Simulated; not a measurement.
A calculation with the unnamed code. Plane-wave DFT: an element X is put into a periodic supercell of the crystal below and the atoms relax. X is one of the candidates, and is told by the neutral defect's formation energy over the elements (uncorrected), its moments where the run had spin, and its relaxed neighbours, eight at most.

```
cell
1.0
    -2.0653    2.0653    4.7601
     2.0653   -2.0653    4.7601
     2.0653    2.0653   -4.7601
Yb Ru Si
1 2 2
Direct
  0.0000 0.0000 0.0000
  0.7500 0.2500 0.5000
  0.2500 0.7500 0.5000
  0.3686 0.3686 0.0000
  0.6314 0.6314 0.0000
```

| quantity | value |
| --- | --- |
| host atoms in supercell | 25 |
| functional | PBEsol |
| wave cutoff | 420 eV |
| k mesh | 3, 3, 3 |
| k shift | 0, 0, 0 mesh steps |
| gaussian smearing | 0.05 eV |
| start displacement | 0.05 angstrom |
| electrons started on | no chosen atoms |
| candidate elements | Mg, P, Fe, Br, Nb, Pb |
| found formation energy | 3.906 eV |
| found moment change of cell | 3.94 muB |
| found absolute moment of cell | 4.97 muB |
| found largest move from host sites | 0.362 angstrom |
| found added atom moment | 3.24 muB |

```json
{"supercell vector": "A", "supercell times a (host cell vectors)": "0", "supercell times b (host cell vectors)": "-1", "supercell times c (host cell vectors)": "-2"}
{"supercell vector": "B", "supercell times a (host cell vectors)": "1", "supercell times b (host cell vectors)": "-1", "supercell times c (host cell vectors)": "1"}
{"supercell vector": "C", "supercell times a (host cell vectors)": "-2", "supercell times b (host cell vectors)": "0", "supercell times c (host cell vectors)": "-1"}
```

| change element | change kind | change place a (host cell vectors) | change place b (host cell vectors) | change place c (host cell vectors) |
| --- | --- | --- | --- | --- |
| X | on Yb | -1 | -1 | -1 |

```json
{"found neighbour element": "Ru", "found neighbour distance (angstrom)": "2.827"}
{"found neighbour element": "Ru", "found neighbour distance (angstrom)": "2.828"}
{"found neighbour element": "Ru", "found neighbour distance (angstrom)": "2.83"}
{"found neighbour element": "Ru", "found neighbour distance (angstrom)": "2.831"}
{"found neighbour element": "Si", "found neighbour distance (angstrom)": "3.081"}
{"found neighbour element": "Si", "found neighbour distance (angstrom)": "3.083"}
{"found neighbour element": "Si", "found neighbour distance (angstrom)": "3.085"}
{"found neighbour element": "Si", "found neighbour distance (angstrom)": "3.087"}
```

Question: Which element is X?

Answer: Fe.

Caveats: 4f shell without a U, which puts 4f levels too near the Fermi level; one random start near the defect, so other minima are possible; the supercell is small.

Wall times: PBEsol single point (25 atoms), 7.5 s; PBEsol cell relaxation (5 atoms), 39 s; PBEsol relaxation (25 atoms), 14 min. They ran on 8 threads of Arm Neoverse V2. Launch command: `dft run input.yaml --threads 8 --pin off --max-ram 14336MiB --backend cpu --events-out ev --progress --plain --runs-dir out`. Each time covers all that its run computed. The machines were shared, and the program was a development build.
